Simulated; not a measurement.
Single point with r2SCAN, no spin polarisation. Cutoff 500 eV, PAW datasets, 4×4×4 (shifted by 0, 0.5, 0 steps) k mesh, fermi-dirac filling (width 0.1 eV).

Computed maps in the lattice plane spanned by a (left to right, 6.08 Å, 18 points from zero) and b (bottom to top, 6.07 Å, 18 points from zero), 99° apart, at height 0.017 along c. The fields are smooth PAW ones with compensation charges, not the true ones near nuclei.

Valence density. Digits on a logarithmic scale: 0 up to 0.03 e/Å³, each further digit a factor of 1.6, 9 from 1.3 e/Å³ up:
```
665421013578887666
665431012467776555
676542112345544446
787653112334332356
888764223444333468
748864346776543578
768864468999754578
888754589999854578
776544699999854457
554323699999743345
322223579998532222
222222457765432111
233322234444443322
444432222345665444
556542112457887655
456542112578888776
235542113588678875
345531013688788875
```

ELF. Ten even steps from '0' (0.00) to '9' (0.89):
```
576410005899888874
998520003899987446
998752001478762137
999874100112210158
757986111221100478
105995124444311698
107983245334422798
779962242002422799
988721340002431589
764201441003421267
110001354344310012
000000234442110000
111100012212344210
233210000137887642
235421000489998874
124531002799768994
322420003896018993
223420005896149992
```

The cell is Li₂SiPbS₄. Which atoms lie within 0.2 Å of this plane, and where (fractions of a and b)?

Pb at (0.52, 0.50), Si at (1.00, 0.03), S at (0.66, 0.02), S at (0.04, 0.64). The whole cell:
```
CELL_PARAMETERS angstrom
-3.27190 3.26776 3.95339
3.26661 -3.25697 3.93996
3.29892 3.28399 -3.94438
ATOMIC_POSITIONS crystal
Li 0.75344 0.25457 0.48982
Li 0.25245 0.74015 0.48520
Pb 0.52066 0.50118 0.01667
Si 0.99776 0.02817 0.98200
S 0.33604 0.33991 0.38582
S 0.65596 0.01655 0.97790
S 0.94482 0.97979 0.60326
S 0.03830 0.64120 0.01043
```

Origin: a known structure type with other elements, at an estimated volume, so it need not be a known compound. Caveats: atoms or cell far from equilibrium.

Cost: the run behind this (8 atoms in its input) took 41 s (wall time) on one thread (processor not recorded). The program was a development build.
